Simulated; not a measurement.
Nb2O5 under strain — field gradients at the nuclei

The cell is a COD entry, relaxed with PBE at fixed cell and then changed (z compressed by 3 %, ions relaxed).

```
Nb O
1.0
     6.36500   -2.44000    0.00000
     6.36500    2.44000    0.00000
    -1.44372    0.00000    5.20821
Nb O
4 10
Direct
  0.37701 0.90001 0.74507
  0.09999 0.62299 0.75493
  0.62299 0.09999 0.25493
  0.90001 0.37701 0.24507
  0.45467 0.33213 0.54675
  0.66787 0.54533 0.95325
  0.54533 0.66787 0.45325
  0.33213 0.45467 0.04675
  0.71627 0.87170 0.86944
  0.12830 0.28373 0.63056
  0.28373 0.12830 0.13056
  0.87170 0.71627 0.36944
  0.09114 0.90886 0.75000
  0.90886 0.09114 0.25000
```

Atom numbers follow the list; atoms alike are taken as one site, whose name carries the number of the first.

Computed with an electronic-structure code: DFT, PBE, plane waves and PAW, scalar-relativistic, 420 eV cutoff, Γ-centred 5×5×5 k-points, Fermi–Dirac smearing 0.02 eV.

V_zz is the principal component of the electric field gradient with the largest magnitude, η = (V_xx − V_yy)/V_zz and C_Q = eQV_zz/h. ν_Q = 3|C_Q|/[2I(2I − 1)].

⁹³Nb: I = 9/2, Q = -320.0 mb; 17O: I = 5/2, Q = -25.58 mb. Quadrupole moments are those of Pyykkö's year-2017 table.

**Question.** Which values are expected at the nuclei?

**Answer.** 

```json
{"site": "Nb", "atoms (order as listed)": "1, 2, 3, 4", "first shell": "6 O at 1.81–2.18 Å", "C_Q (MHz)": "-57.5", "η": "0.23", "ν_Q (MHz)": "2.39"}
{"site": "O5", "atoms (order as listed)": "5, 6, 7, 8", "first shell": "2 Nb at 1.81–2.04 Å, angle 150°", "C_Q (MHz)": "-0.745", "η": "0.36", "ν_Q (MHz)": "0.112"}
{"site": "O9", "atoms (order as listed)": "9, 10, 11, 12", "first shell": "3 Nb at 1.95–2.18 Å", "C_Q (MHz)": "2.01", "η": "0.31", "ν_Q (MHz)": "0.301"}
{"site": "O13", "atoms (order as listed)": "13, 14", "first shell": "2 Nb at 1.91 Å, angle 136°", "C_Q (MHz)": "1.29", "η": "0.95", "ν_Q (MHz)": "0.194"}
```

Without spin–orbit coupling (the program notes it for Nb) the gradients can shift by some per cent, and by up to a factor of two, as the program warns. At this changed cell the PBE pressure is 9 GPa. Where η is near 1 the sign of V_zz means little.

Timing: the run behind this (14 atoms in its input) needed 23 s of wall time on 4 threads of Intel Xeon Platinum 8488C (Sapphire Rapids), with a peak memory of 0.89 GiB. Command: `dft run input.yaml --threads 4 --pin off --max-ram 8192MiB --backend cpu --events-out ev --progress --plain --runs-dir out`. The host was shared, and the program was a development build.
